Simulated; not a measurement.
All numbers below come from DFT PBE, scalar-relativistic, plane waves, PAW. All cells share a 420 eV cutoff and Γ-centred k meshes spaced about 0.3 Å⁻¹ or finer (0.25 for metals, 2π included). No spin polarisation.

These are static total energies at zero pressure.

Two forms of Si₃B₄ were relaxed alike.

1. Space group P6_3/m (No. 176), hexagonal, a = 7.819 Å, c = 3.411 Å. Around Si lie 3 B at 1.97–2.01 Å and 2 B at 2.17–2.27 Å; around B on a site of symmetry m lie 1 B at 1.77 Å, 3 Si at 1.97–2.01 Å and 1 Si at 2.17 Å; B on a site of symmetry -6 is surrounded by 3 B at 1.77 Å and 3 Si at 2.27 Å.

2. Space group R-3m (No. 166), trigonal, a = 2.975 Å, c = 25.764 Å. Around Si on a site of symmetry -3m lie 6 B at 2.16 Å; around Si on a site of symmetry 3m lie 3 B at 2.10 Å, 3 B at 2.35 Å and 3 B at 2.58 Å; B on its first site is surrounded by 3 B at 1.75 Å, 3 Si at 2.35 Å and 3 Si at 2.58 Å; around B on its second site lie 6 Si at 2.10–2.16 Å.

**Question.** Which is lower in energy, and by how much?

**Answer.** Cell 1 is lower, by 199 meV/atom. Cell 1 has space group P6_3/m (No. 176), 12.9 Å³/atom and no gap on its mesh; cell 2 has space group R-3m (No. 166), 9.4 Å³/atom and no gap. Counting B atoms around Si (those within 1.25 times the shortest such distance or 1.15 times the sum of covalent radii, 1.27 where that leaves under three; a plus sign parts nearer from farther groups; a slash parts the counts of unlike sites), cell 1 has Si 5 and cell 2 has Si 6/3+3+3. Cell 1 holds B–B units of three or more atoms (shortest 1.77 Å); cell 2 holds B–B nets (shortest 1.75 Å). The lower one is the more open, so pressure narrows the difference. Even the lower one lies +0.31 eV/atom against the reference forms of the elements (uncorrected), so neither is stable at this level. Both come from trial cells of a structure search.

With atoms moved at random, cell 1 came back. Cell 2 had no clear such test and can be a saddle point.

Wall-clock times, where recorded: PBE cell relaxation (2 runs, 7 to 14 atoms), 75 to 99 s each on one thread; PBE phonon run, 6.9 min on 3 threads. They ran on Intel Xeon Platinum 8488C (Sapphire Rapids). Launch command of the longest: `dft run input.yaml --threads 3 --pin off --max-ram 7680MiB --backend cpu --events-out ev --progress --plain --runs-dir out`. The times give a sense of scale, and aren't a controlled comparison. The hosts were shared, and the program was a development build.
